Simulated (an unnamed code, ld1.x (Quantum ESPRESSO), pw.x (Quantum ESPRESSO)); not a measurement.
**From atom to crystal: TM potential for As**

* Element: arsenic
* Generator: ld1.x (Quantum ESPRESSO) 7.5
* Type: norm-conserving Troullier–Martins (Kleinman–Bylander form)
* Functional: PBE
* Relativity: scalar-relativistic
* Frozen core: [Ar] 3d10
* Valence charge: 5
* Reference configuration: 4s1.75 4p3.25
* Partial waves: 4p (bound): rc 1.60 bohr; 4s (bound): rc 1.60 bohr
* Local potential: the s channel
* Core correction: a·sin(br)/r model core inside 1.00 bohr

Atomic tests: cutoffs needed: 35 Ry and 50 Ry (the cutoffs (Ry, on a coarse ladder) from which the occupation-weighted sum of valence levels, in a spherical-Bessel basis at the reference potential, stays within 10 and 1 mRy of its value at 400 Ry); ghost test: no extra level below or beside the all-electron valence levels (p, s, d, f tested) (spherical-Bessel basis up to 400 Ry, 20 bohr box); largest excitation error: -82 meV (all-electron minus pseudo) for 4s2 4p0, out of 7 test configurations.

Crystal test: diamond As in pw.x 7.5, no spin, 8³ k-points, Fermi–Dirac smearing 0.01 Ry, cutoffs 60/240 Ry. The lattice is a test structure that the element need not adopt, and mesh and smearing are coarse.

pw.x input:

```
&control
  calculation='scf', prefix='x', pseudo_dir='./', outdir='./tmp', tstress=.true., disk_io='none'
/
&system
  ibrav=0, nat=2, ntyp=1, ecutwfc=60, ecutrho=240, nbnd=12,
  occupations='smearing', smearing='fd', degauss=0.01
/
&electrons
  conv_thr=1e-09, mixing_beta=0.4, electron_maxstep=70
/
ATOMIC_SPECIES
As 1.0 As.UPF
CELL_PARAMETERS angstrom
  0.00000000 3.05965764 3.05965764
  3.05965764 0.00000000 3.05965764
  3.05965764 3.05965764 0.00000000
ATOMIC_POSITIONS crystal
As 0.0000 0.0000 0.0000
As 0.2500 0.2500 0.2500
K_POINTS automatic
8 8 8 0 0 0
```

```bash
pw.x < As.scf.in > As.scf.out
```

How does the run end?

It converges; the pressure is -3.64 GPa against 0.02 GPa from all-electron LAPW. This is a poor potential for the solid. The free energy does not fall steadily as the cutoff rises, most likely since the density grid, which shrinks with it, is too coarse for the model core; the lower cutoffs are not converged. The log shows:

```
     number of Kohn-Sham states=           12
     kinetic-energy cutoff     =      60.0000  Ry
     charge density cutoff     =     240.0000  Ry
     scf convergence threshold =      1.0E-09
     Exchange-correlation= PBE
     number of k points=    29  Fermi-Dirac smearing, width (Ry)=  0.0100
     iteration #  1     ecut=    60.00 Ry     beta= 0.40
     total energy              =     -55.34925011 Ry
     estimated scf accuracy    <       0.01856004 Ry
     iteration #  2     ecut=    60.00 Ry     beta= 0.40
     total energy              =     -55.34825274 Ry
     estimated scf accuracy    <       0.00476768 Ry
     iteration #  3     ecut=    60.00 Ry     beta= 0.40
     total energy              =     -55.34863044 Ry
     estimated scf accuracy    <       0.00009917 Ry
     iteration #  4     ecut=    60.00 Ry     beta= 0.40
     c_bands:  1 eigenvalues not converged
     total energy              =     -55.34867511 Ry
     estimated scf accuracy    <       0.00000103 Ry
     iteration #  5     ecut=    60.00 Ry     beta= 0.40
     total energy              =     -55.34867603 Ry
     estimated scf accuracy    <       0.00000005 Ry
     iteration #  6     ecut=    60.00 Ry     beta= 0.40
     total energy              =     -55.34867604 Ry
     estimated scf accuracy    <       0.00000002 Ry
     iteration #  7     ecut=    60.00 Ry     beta= 0.40
     the Fermi energy is     4.5145 ev
!    total energy              =     -55.34867604 Ry
     estimated scf accuracy    <          1.1E-10 Ry
     smearing contrib. (-TS)   =      -0.00631019 Ry
     The total energy is F=E-TS. E is the sum of the following terms:
     one-electron contribution =       2.51365253 Ry
     hartree contribution      =       2.74647459 Ry
     xc contribution           =     -37.31091021 Ry
     ewald contribution        =     -23.29158276 Ry
     convergence has been achieved in   7 iterations
          total   stress  (Ry/bohr**3)                   (kbar)     P=      -36.43
     Message from routine punch:
     Nothing written, as per user request (disk_io='none')
```

Time and hardware: one of the runs behind this took 1.4 s on one thread of Arm Neoverse V1. The machine was shared with other jobs.
